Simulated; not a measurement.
**What internal relaxation does to the elastic constants of Si₂SnGe**

All numbers below come from DFT PBEsol, scalar-relativistic, plane waves, PAW. Cutoff 420 eV, 12×12×12 k-points (Γ-centred), Fermi-Dirac smearing of 0.15 eV. No spin polarisation.

Relaxed structure:
```
Si Sn Ge
1.0
     2.03983    1.17770    6.68778
    -2.03983    1.17770    6.68778
     0.00000   -2.35539    6.68778
Si Sn Ge
2 1 1
Direct
  0.00534 0.00534 0.00534
  0.49522 0.49522 0.49522
  0.62448 0.62448 0.62448
  0.12496 0.12496 0.12496
```

The cell was built by swapping an element in a database structure (itself possibly hypothetical) and relaxing; it need not be the stable form of this composition. Without a gap, frequencies and elastic constants depend on the k mesh and the smearing, soft modes and shear constants most.

Clamped-ion constants (GPa, Voigt order; atoms follow the strain homogeneously):
```
153.6  31.6  17.4 -22.6   0.0   0.0
 31.6 153.6  17.4  22.6   0.0   0.0
 17.4  17.4 176.7   0.0   0.0   0.0
-22.6  22.6   0.0  47.8   0.0   0.0
  0.0   0.0   0.0   0.0  47.8 -22.6
  0.0   0.0   0.0   0.0 -22.6  61.0
```

Problem. What are the constants once the atoms relax in each strained cell?

Solution.
C11 = 125.0, C12 = 39.3, C13 = 34.4, C14 = -9.8, C22 = 125.0, C23 = 34.4, C24 = 9.8, C33 = 142.5, C44 = 38.6, C55 = 38.6, C56 = -9.8, C66 = 42.8 GPa; the others vanish.
The Voigt shear modulus goes from 59.2 to 42.9 GPa and the Voigt bulk modulus from 68.5 to 67.6 GPa. Relaxation subtracts ΛᵀK⁻¹Λ/V, with Λ the forces that a strain puts on the atoms and K the zone-centre force constants. At a stable cell this can only lower the diagonal constants, and it acts only for strains that share their symmetry with an optical mode; elsewhere, and where the coupling is weak, the constants hardly move.

The bands only touch here, so at this level the crystal is a zero-gap semiconductor or semimetal, not an ordinary metal; spin–orbit coupling, left out, can open or move such a gap.

Cost: of two timed runs behind this (PBEsol elastic-constant; inputs of 4 atoms), the shorter took 2.8 min of wall time and the longer 22 min, on 2 threads of Intel Xeon 6975P-C (Granite Rapids) or virtual AMD Turin (Zen 5). Launch command: `dft run input.yaml --threads 2 --pin off --max-ram 6144MiB --backend cpu --events-out ev --progress --plain --runs-dir out`. The hosts were shared with other jobs. The program was a development build.
